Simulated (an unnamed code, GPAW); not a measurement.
## A script for Ca3SbN (GLLB-SC)

These are simulated results from GPAW 26.7.0, not measurements. The cell was built from a prototype and was relaxed with r2SCAN in plane waves (unnamed code). It may be hypothetical. All runs are without spin polarisation.

Space group Pm-3m (No. 221), cubic; conventional cell a = 4.847 Å, 22.77 Å³ an atom. Sb is surrounded by 12 Ca at 3.43 Å; N is surrounded by 6 Ca at 2.42 Å; Ca is surrounded by 2 N at 2.42 Å and 4 Sb at 3.43 Å.

GLLB-SC is a model potential. Its fundamental gap is the Kohn-Sham gap plus a derivative discontinuity, which the script evaluates at the band edges among the listed k points. Its total energy isn't variational and serves nothing here.

The script, run.py:

```python
import json
from ase import Atoms
from gpaw import GPAW, PW, FermiDirac

atoms = Atoms(['Sb', 'N', 'Ca', 'Ca', 'Ca'],
              cell=[[4.84681892, 0.0, 0.0], [0.0, 4.84681892, 0.0], [0.0, 0.0, 4.84681892]],
              scaled_positions=[[0.0, 0.0, 0.0], [0.5, 0.5, 0.5], [0.5, 0.5, 0.0], [0.5, 0.0, 0.5], [0.0, 0.5, 0.5]],
              pbc=True)
calc = GPAW(mode=PW(400), xc='GLLBSC', kpts={'size': (4, 4, 4), 'gamma': True},
            occupations=FermiDirac(0.02), maxiter=100, legacy_gpaw=True, txt='gpaw.txt')
atoms.calc = calc
res = {'energy': atoms.get_potential_energy(force_consistent=True)}
res['electrons'] = calc.get_number_of_electrons()
res['k'] = calc.get_ibz_k_points().tolist()
res['levels'] = [calc.get_eigenvalues(kpt=i).tolist() for i in range(len(res['k']))]
points = [[0.0, 0.0, 0.0], [0.0, 0.5, 0.0], [0.5, 0.5, 0.0], [0.5, 0.5, 0.5]]
bands = calc.fixed_density(kpts=points, symmetry='off', nbands=round(res['electrons']) // 2 + 6, convergence={'bands': -2}, txt='bands.txt')
res['points'] = [bands.get_eigenvalues(kpt=i).tolist() for i in range(len(points))]
homo, lumo = bands.get_homo_lumo()
potential = calc.hamiltonian.xc.response.calculate_discontinuity_potential(homo, lumo)
res['discontinuity'] = bands.hamiltonian.xc.response.calculate_discontinuity(potential)
json.dump(res, open('results.json', 'w'))
print('free energy (eV):', round(res['energy'], 5))
```

Command: `python run.py`.

The log gpaw.txt, trimmed of paths, versions and times, then the last line on the terminal. An iter line gives the energy in eV and the logarithms of the changes of orbitals (plane waves alone) and density (c: converged):

```
___ ___ ___ _ _ _
 |   |   |_  | | | |

 | | | | | . | | | |

 |__ |  _|___|_____|  26.7.0
 |___|_|

Input parameters:
  kpts: {gamma: True,
         size: (4, 4, 4)}
  maxiter: 100
  mode: {ecut: 400.0,
         name: pw}
  occupations: {fixmagmom: False,
                name: fermi-dirac,
                width: 0.02}
  xc: GLLBSC

System changes: positions, numbers, cell, pbc, initial_charges, initial_magmoms

Initialize ...

species:
  Sb:
    name:    Antimony
    Z:       51.0
    valence: 15
    core:    36
    charge:  0.0  # [|e|]
    compensation charges:
      type: gauss
      rc: 0.36  # [Å]
      lmax: 2
    cutoffs:
      filter: 2.23  # [Å]
      core: 2.23  # [Å]
    projectors
    | kind |    occ | energy [eV] | rcut [Å] |

    |------|--------|-------------|----------|

    |   5s |  2.000 |     -14.453 |    1.154 |

    |   5p |  3.000 |      -6.823 |    1.233 |

    |   4d | 10.000 |     -35.067 |    1.196 |

    |    s |        |      12.758 |    1.154 |

    |    p |        |      20.389 |    1.233 |

    |    d |        |      -7.855 |    1.196 |

    Using partial waves for Sb as LCAO basis

  N:
    name:    Nitrogen
    Z:       7.0
    valence: 5
    core:    2
    charge:  0.0  # [|e|]
    compensation charges:
      type: gauss
      rc: 0.18  # [Å]
      lmax: 2
    cutoffs:
      filter: 1.11  # [Å]
      core: 0.96  # [Å]
    projectors
    | kind |    occ | energy [eV] | rcut [Å] |

    |------|--------|-------------|----------|

    |   2s |  2.000 |     -22.351 |    0.603 |

    |   2p |  3.000 |     -10.227 |    0.529 |

    |    s |        |       4.860 |    0.603 |

    |    p |        |      16.985 |    0.529 |

    |    d |        |       0.000 |    0.577 |

    Using partial waves for N as LCAO basis

  Ca:
    name:    Calcium
    Z:       20.0
    valence: 10
    core:    10
    charge:  0.0  # [|e|]
    compensation charges:
      type: gauss
      rc: 0.37  # [Å]
      lmax: 2
    cutoffs:
      filter: 2.10  # [Å]
      core: 1.17  # [Å]
    projectors
    | kind |    occ | energy [eV] | rcut [Å] |

    |------|--------|-------------|----------|

    |   3s |  2.000 |     -47.199 |    1.175 |

    |   4s |  2.000 |      -5.401 |    1.175 |

    |   3p |  6.000 |     -27.958 |    1.154 |

    |    p |        |      -0.747 |    1.154 |

    |    d |        |       0.000 |    0.937 |

    Using partial waves for Ca as LCAO basis

Reference energy: -233141.348603  # eV

Spin-paired calculation

Convergence criteria:
 Maximum [total energy] change in last 3 cyles: 0.0005 eV / valence electron
 Maximum integral of absolute [dens]ity change: 0.0001 electrons / valence electron
 Maximum integral of absolute [eigenst]ate change: 4e-08 eV^2 / valence electron
 Maximum number of scf [iter]ations: 100
 (Square brackets indicate name in SCF output, whereas a 'c' in
 the SCF output indicates the quantity has converged.)

Symmetries present (total): 48

  ( 1  0  0)  ( 1  0  0)  ( 1  0  0)  ( 1  0  0)  ( 1  0  0)  ( 1  0  0)
  ( 0  1  0)  ( 0  1  0)  ( 0  0  1)  ( 0  0  1)  ( 0  0 -1)  ( 0  0 -1)
  ( 0  0  1)  ( 0  0 -1)  ( 0  1  0)  ( 0 -1  0)  ( 0  1  0)  ( 0 -1  0)

  ( 1  0  0)  ( 1  0  0)  ( 0  1  0)  ( 0  1  0)  ( 0  1  0)  ( 0  1  0)
[... 28 lines left out ...]
10 k-points in the irreducible part of the Brillouin zone
       k-points in crystal coordinates                weights
   0:     0.00000000    0.00000000    0.00000000          1/64
   1:     0.25000000    0.00000000    0.00000000          6/64
   2:     0.25000000    0.25000000    0.00000000         12/64
   3:     0.25000000    0.25000000    0.25000000          8/64
   4:     0.50000000    0.00000000    0.00000000          3/64
   5:     0.50000000    0.25000000    0.00000000         12/64
   6:     0.50000000    0.25000000    0.25000000         12/64
   7:     0.50000000    0.50000000    0.00000000          3/64
   8:     0.50000000    0.50000000    0.25000000          6/64
   9:     0.50000000    0.50000000    0.50000000          1/64

Wave functions: Plane wave expansion
  Cutoff energy: 400.000 eV
  Number of coefficients (min, max): 2008, 2103
  Pulay-stress correction: 0.000000 eV/Ang^3 (de/decut=0.000000)
  Using FFTW library
  ScaLapack parameters: grid=1x1, blocksize=None
  Wavefunction extrapolation:
    Improved wavefunction reuse through dual PAW basis

Occupation numbers: Fermi-Dirac:
  width: 0.0200  # eV

Eigensolver
   Davidson(niter=2)

Densities:
  Coarse grid: 24*24*24 grid
  Fine grid: 48*48*48 grid
  Total Charge: 0.000000

Density mixing:
  Method: separate
  Backend: msr1
  Linear mixing parameter: 0.05
  old densities: 10
  Width of damping distribution: 1.1
  Damping of long wavelength oscillations: 20

Hamiltonian:
  XC and Coulomb potentials evaluated on a 48*48*48 grid
  Using the GLLBSC Exchange-Correlation functional
  External potential:
    NoExternalPotential

XC parameters: GLLBSC functional being used consists of
  -----------------------------------------------------------------------
  | Weight | Module     | Description                                   |

  -----------------------------------------------------------------------
  |  1.000 | SCREENING  | GGA_X_PBE_SOL with 2 nearest neighbor stencil |

  |  1.000 | RESPONSE   | eps=0.0500 eV                                 |

  |  1.000 | XC         | GGA_C_PBE_SOL with 2 nearest neighbor stencil |

  -----------------------------------------------------------------------

Total number of cores used: 1

Number of atoms: 5
Number of atomic orbitals: 28
Number of bands in calculation: 28
Number of valence electrons: 50
Bands to converge: occupied

... initialized

Initializing position-dependent things.

Density initialized from atomic densities
Creating initial wave functions:
  28 bands from LCAO basis set

    .-----------.
   /|           |

  / |           |

 *  |           |

 |  |           |

 | Ca    N      |

 |  .--Ca-------.
 | /     Ca    /
 |/           /
 Sb----------*
Positions:
   0 Sb     0.000000    0.000000    0.000000    ( 0.0000,  0.0000,  0.0000)
   1 N      2.423409    2.423409    2.423409    ( 0.0000,  0.0000,  0.0000)
   2 Ca     2.423409    2.423409    0.000000    ( 0.0000,  0.0000,  0.0000)
   3 Ca     2.423409    0.000000    2.423409    ( 0.0000,  0.0000,  0.0000)
   4 Ca     0.000000    2.423409    2.423409    ( 0.0000,  0.0000,  0.0000)

Unit cell:
           periodic     x           y           z      points  spacing
  1. axis:    yes    4.846819    0.000000    0.000000    24     0.2020
  2. axis:    yes    0.000000    4.846819    0.000000    24     0.2020
  3. axis:    yes    0.000000    0.000000    4.846819    24     0.2020

  Lengths:   4.846819   4.846819   4.846819
  Angles:   90.000000  90.000000  90.000000

Effective grid spacing dv^(1/3) = 0.2020

iter:   1   -32.166300
iter:   2   -29.902302   -0.34  -1.14
iter:   3   -24.987609   -0.20  -1.11
iter:   4   -25.134232   -1.02  -1.50
iter:   5   -24.788019   -1.10  -1.57
iter:   6   -24.199560   -1.87  -1.55
iter:   7   -23.952809   -1.49  -1.96
iter:   8   -24.159488   -2.10  -2.32
iter:   9   -24.116741   -2.76  -2.54
iter:  10   -24.082315   -3.57  -2.53
iter:  11   -24.071335   -3.39  -2.82
iter:  12   -24.075660c  -4.07  -3.52
iter:  13   -24.078088c  -4.34  -3.95
iter:  14   -24.085751c  -4.84  -4.00
iter:  15   -24.078559c  -4.73  -3.92
iter:  16   -24.080881c  -5.42  -4.17c
iter:  17   -24.080208c  -5.57  -4.67c
iter:  18   -24.080294c  -6.05  -4.72c
iter:  19   -24.080826c  -6.47  -4.75c
iter:  20   -24.081554c  -6.68  -5.12c
iter:  21   -24.081252c  -7.02  -5.04c
iter:  22   -24.081086c  -7.35  -5.02c
iter:  23   -24.080976c  -7.46c -5.37c

Converged after 23 iterations.

Energy contributions relative to reference atoms: (reference = -233141.348603)

Kinetic:        +42.855057
Potential:      -27.423838
External:        +0.000000
XC:             -37.454887
Entropy (-ST):   -0.000000
Local:           -2.057307
SIC:             +0.000000
--------------------------
Free energy:    -24.080976
Extrapolated:   -24.080976

GLLBSC response reference energy: 5.41988 eV (from HOMO)

Showing only first 2 kpts
 Kpt  Band  Eigenvalues  Occupancy
  0    23      5.42000    2.00000
  0    24      5.42000    2.00000
  0    25      6.57001    0.00000
  0    26      6.57001    0.00000

  1    23      4.93190    2.00000
  1    24      4.93190    2.00000
  1    25      6.97600    0.00000
  1    26      7.55948    0.00000

Fermi level: 6.10080

Gap: 1.150 eV
Transition (v -> c):
  (s=0, k=0, n=24, [0.00, 0.00, 0.00]) -> (s=0, k=0, n=25, [0.00, 0.00, 0.00])
No difference between direct/indirect transitions

free energy (eV): -24.08098
```

The gap in the log is over the mesh alone; results.json adds the listed points. GLLB-SC gives a gap of 1.70 eV (1.150 eV Kohn-Sham over the listed points plus 0.551 eV discontinuity). On the same cell, plane-wave PBE (unnamed code, 6×6×6 k points and the special points) gives a gap of 0.40 eV and r2SCAN a gap of 0.75 eV; on shared hosts these took about 4.2 and 10 core-seconds on the 5-atom cell. Spin-orbit coupling, left out in all these runs, can cut or reorder the gap by tenths of an eV, up to about 1 eV with Pb or Bi.

No spin-orbit coupling is included; it can move band edges with weight on the heavy atoms by tenths of an eV.
